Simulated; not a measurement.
## BiSb: all-electron results

```yaml
crystal:
  lattice:
    - [5.35911, 0.00000, 0.00000]
    - [-2.67956, 4.64113, 0.00000]
    - [0.00000, 0.00000, 6.88058]
  atoms:
    - { symbol: Bi, position: [0.33333, 0.66667, 0.97087] }
    - { symbol: Bi, position: [0.66667, 0.33333, 0.47087] }
    - { symbol: Sb, position: [0.33333, 0.66667, 0.40513] }
    - { symbol: Sb, position: [0.66667, 0.33333, 0.90513] }
```

Atoms are numbered in the order listed.

The structure comes from a relaxation in the same program, started in the wurtzite type, and has space group P6_3mc. Whether it is a known phase or the ground state wasn't checked.

Spin–orbit coupling is left out, though it moves levels of the heavy atoms by tenths of an eV or more.

Methods: DFT, PBE, all-electron LAPW, scalar-relativistic; DFT, PBE, PAW with the program's default frozen-core files, scalar-relativistic.

For LAPW: a Γ-centred 8×8×5 k mesh, Fermi–Dirac smearing of 0.05 eV, basis error target 0.5 meV/atom, no spin polarisation. PAW takes a cutoff of 420 eV at this cell. The runs share mesh, smearing and spin set-up. Values come from LAPW unless marked.

```yaml
Bader_charges_from_the_PAW_run: Bi1 +0.22, Sb3 -0.22 e
Volume_per_atom: 42.78 Å³
Pressure_at_this_cell: 0.01 GPa
```

Q: Löwdin charges (with 0.10 e of the cell spilling out of the atomic basis, so their sizes and signs hang on that basis): what does the calculation give?

A: Bi1 0.15, Sb3 -0.10 e.

Q: Give the computed value. Density of states at the Fermi level (0.2 eV bin).

A: 0.44 states/eV per cell.

Q: Give the computed value. Band gap.

A: None at this level of theory (metallic, semimetallic, or a small gap that the functional closes).

Time and hardware: of two timed runs behind this (inputs of 4 atoms), the shorter took 58 s of wall time and the longer 3.3 min, on one thread (processor not recorded). Launch command: `dft run input.yaml --threads 1 --pin off --max-ram 3072MiB --backend cpu --events-out ev --progress --plain --runs-dir out`. The program was a development build.
